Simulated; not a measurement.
An input (plane waves, PAW) for CsCl-type LuAg that has something wrong with it:

```yaml
crystal:
  lattice:
    - [1.8714368, 0.0, 0.0]
    - [0.0, 1.8714368, 0.0]
    - [0.0, 0.0, 1.8714368]
  atoms:
    - { symbol: Lu, position: [0.0, 0.0, 0.0] }
    - { symbol: Ag, position: [0.5, 0.5, 0.5] }
basis:
  ecutwfc: 500
  ecutrho_ratio: 4
kpoints:
  mp_grid: { grid: [10, 10, 10] }
hamiltonian:
  xc: r2scan
scf:
  occupations: { method: gaussian, width: 0.05 }
  max_iter: 60
output:
  forces: true
  stress: true
```

Launched as:
```sh
dft run input.yaml --threads 2 --pin off --max-ram 2662MiB --backend cpu --events-out ev --progress --plain --runs-dir out
```

What the program printed:

```
SCF iter   1: F=—  HF=-22136.543038 eV  |F-HF|=—  |Δ(HF+E_count)|=         —  Δρ=8.76e-1  dr2=3.73e1  dr2_τ=1.94e1  ethr=1.77e-3  ⟨swp⟩=17.6  Hψ=14130  notcnv=0  defer=2
SCF iter   2: F=—  HF=-22130.802932 eV  |F-HF|=—  |Δ(HF+E_count)|=    5.74e0  Δρ=2.47e-1  dr2=1.34e0  dr2_τ=2.03e0  ethr=1.77e-3  ⟨swp⟩=6.9  Hψ=6665  notcnv=0  defer=12
SCF iter   3: F=—  HF=-22133.101145 eV  |F-HF|=—  |Δ(HF+E_count)|=    2.30e0  Δρ=1.20e-1  dr2=4.86e-1  dr2_τ=4.27e-2  ethr=1.77e-3  ⟨swp⟩=5.6  Hψ=5810  notcnv=0  defer=13
SCF iter   4: F=—  HF=-22134.213590 eV  |F-HF|=—  |Δ(HF+E_count)|=    1.11e0  Δρ=8.41e-2  dr2=1.17e-1  dr2_τ=5.67e-2  ethr=1.10e-3  ⟨swp⟩=5.2  Hψ=5103  notcnv=0  defer=15
SCF iter   5: F=—  HF=-22135.117226 eV  |F-HF|=—  |Δ(HF+E_count)|=   9.04e-1  Δρ=4.41e-2  dr2=5.89e-2  dr2_τ=2.29e-2  ethr=2.66e-4  ⟨swp⟩=5.7  Hψ=5478  notcnv=0  defer=18
SCF iter   6: F=—  HF=-22135.117204 eV  |F-HF|=—  |Δ(HF+E_count)|=   2.26e-5  Δρ=5.67e-3  dr2=7.12e-4  dr2_τ=1.72e-4  ethr=1.34e-4  ⟨swp⟩=4.3  Hψ=4720  notcnv=0  defer=13
SCF iter   7: F=—  HF=-22135.117939 eV  |F-HF|=—  |Δ(HF+E_count)|=   7.36e-4  Δρ=7.54e-4  dr2=8.33e-6  dr2_τ=2.40e-6  ethr=1.62e-6  ⟨swp⟩=3.7  Hψ=4567  notcnv=0  defer=13
SCF iter   8: F=—  HF=-22135.117949 eV  |F-HF|=—  |Δ(HF+E_count)|=   1.03e-5  Δρ=1.50e-4  dr2=7.75e-7  dr2_τ=2.79e-7  ethr=1.89e-8  ⟨swp⟩=3.5  Hψ=3862  notcnv=0  defer=13
SCF iter   9: F=-22135.117949 eV  HF=-22135.117949 eV  |F-HF|=1.08e-9  |Δ(HF+E_count)|=   3.66e-7  Δρ=5.31e-6  dr2=6.79e-10  dr2_τ=9.95e-10  ethr=2.27e-10  ⟨swp⟩=13.6  Hψ=12997  notcnv=0
```

```
SCF 1 converged in 9 iterations: F = -22135.117949 eV  dr2 = 6.79e-10
SCF converged after 9 iterations
Free energy (F): -22135.117949 eV
E sigma→0 (E₀):  -22135.116489 eV
Entropy (-TS):   -0.002919 eV (-1.460 meV/atom)
Fermi energy:    118.039624 eV
--- Forces (eV/Å), atoms counted from 1 ---
  atom   1  Lu     0.00000000     0.00000000     0.00000000
  atom   2  Ag     0.00000000     0.00000000     0.00000000
--- Stress (GPa, compression-positive) ---
    10886.761677       0.000000       0.000000
        0.000000   10886.761677       0.000000
        0.000000       0.000000   10886.761677
  P = ⅓ Tr σ = 10886.7617 GPa (108867.617 kbar)
```

Task: What is wrong with it?

Result: A lattice far too small. Against the sound input: crystal.lattice: [[1.8714368, 0.0, 0.0], [0.0, 1.8714368, 0.0], [0.0, 0.0, 1.8714368]] (the cap on iterations is only a precaution).

The run converged all the same; its pressure of 10887 GPa shows the fault against the sound run's. Its energy lies 106585 meV/atom from the sound one. Cost: 3 s on 2 threads of Arm Neoverse V1, on a shared host, peak memory 0.29 GiB. The run before the change (r²SCAN, 500 eV, 10×10×10 mesh) gave:

| run | P (GPa) | gap on the mesh (eV) | cell moment (μB) | largest force component (eV/Å) |
| --- | --- | --- | --- | --- |
| sound | 0.0 | metal | – | 0.000 |
| spoiled | 10886.8 | metal | – | 0.000 |

The structure was built from a prototype; whether the compound forms in it isn't claimed.
